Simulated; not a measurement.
# YbSi2Os2, a known structure type with other elements, at an estimated volume

```xyz
5
Lattice="0.0000 4.0902 0.0000 4.0902 0.0000 0.0000 2.0451 2.0451 -4.7925" Properties=species:S:1:pos:R:3 pbc="T T T"
Yb    0.0000    0.0000    0.0000
Os    2.0451    4.0902   -2.3962
Os    4.0902    2.0451   -2.3962
Si    2.0451    2.0451   -1.1981
Si    4.0902    4.0902   -3.5944
```

Method: PBE, spin-orbit coupling; PAW, plane waves to 420 eV, 5×5×5 Γ-centred mesh, fermi-dirac occupations (width 0.02 eV), atoms fixed.

The state carries no moments; the state need not be the lowest.

**Stress.** The pressure is 8.7 GPa (compression positive), so with the atoms held at these fractions the cell would first expand.
**Forces.** The largest is on Si5 (and as large on other atoms): 0.09 eV/Å, components (0.00, 0.00, -0.09). It makes 120° with the line to a nearest neighbour, Os2 at 2.37 Å.
**Charges.** Bader charges in e: Yb +1.49, Si +0.65, Os -1.40. In the mean Yb gives up most and Os takes most.
**At the Fermi level.** It is a metal, with about 15 states/eV a cell as the mean within 0.25 eV of the Fermi level, mostly Yb f (77 %) and Os d (15 %).

Origin: a known structure type with other elements, at an estimated volume, so it need not be a known compound. Caveats: the k mesh is coarse if the cell is a metal; the SCF threshold is loose for a stress; f levels without a U or exact exchange are poorly placed.

Timing: the run behind this (5 atoms in its input) took 4.3 min on 2 threads (processor not recorded). The program was a development build.
